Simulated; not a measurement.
**Na, omega (AlB2-type): geometry optimisation**

Computed with DFT, r2SCAN, plane waves (500 eV) with PAW, scalar-relativistic. The PAW files were generated under PBE, with cores re-solved for the functional.

k-point mesh 6×6×9, Fermi-Dirac smearing 0.1 eV, no spin polarisation. Cell and atoms relax.

Starting structure:

```yaml
crystal:
  lattice:
    - [5.9730126002, 0.0, 0.0]
    - [-2.9865063001, 5.1727806489, 0.0]
    - [0.0, 0.0, 3.6614567239]
  atoms:
    - { symbol: Na, position: [0.0, 0.0, 0.0] }
    - { symbol: Na, position: [0.3333333333, 0.6666666667, 0.5] }
    - { symbol: Na, position: [0.6666666667, 0.3333333333, 0.5] }
hamiltonian:
  xc: r2scan
  pseudopotentials:
    kind: paw
    paw:
      Na: "pseudopotentials/Na.paw"
basis:
  ecutwfc: 500
  fft_grid_basis: typed
kpoints:
  mp_grid: { grid: [6, 6, 9], shift: [0, 0, 0] }
magnetization:
  spin_polarized: false
scf:
  occupations: { method: fermi_dirac, width: 0.1 }
relax:
  max_steps: 60
  f_tol: 0.01
  cell: {}
```

Q: What cell does the relaxation end in?

A: P6/mmm with a = 6.060 Å, c = 3.580 Å (c/a = 0.591); 37.96 Å³ per atom against 37.71 at the start (0.7 %).

Q: How much energy does the relaxation gain?

A: 1.8 meV per atom.

Path of the relaxation (the plane waves are chosen anew near the end, which can shift the energy a little):

| step | E − E(final) (meV/atom) | V (Å³/atom) | P (GPa) | max force (eV/Å) |
| --- | --- | --- | --- | --- |
| 0 | 1.85 | 37.709 | 0.07 | 0.000 |
| 1 | 1.17 | 37.769 | 0.05 | 0.000 |
| 2 | 0.05 | 37.951 | 0.00 | 0.000 |
| 3 | 0.03 | 37.960 | 0.00 | 0.000 |
| 4 | 0.00 | 37.960 | 0.00 | 0.000 |

Timing: the r2SCAN relaxation behind this (3 atoms in its input) needed 57 s (wall time) on one thread of Intel Xeon Platinum 8259CL (Skylake/Cascade Lake). The command was `dft run input.yaml --threads 1 --pin off --max-ram 3584MiB --backend cpu --events-out ev --progress --plain --runs-dir out`. The host was shared, and the program was a development build.
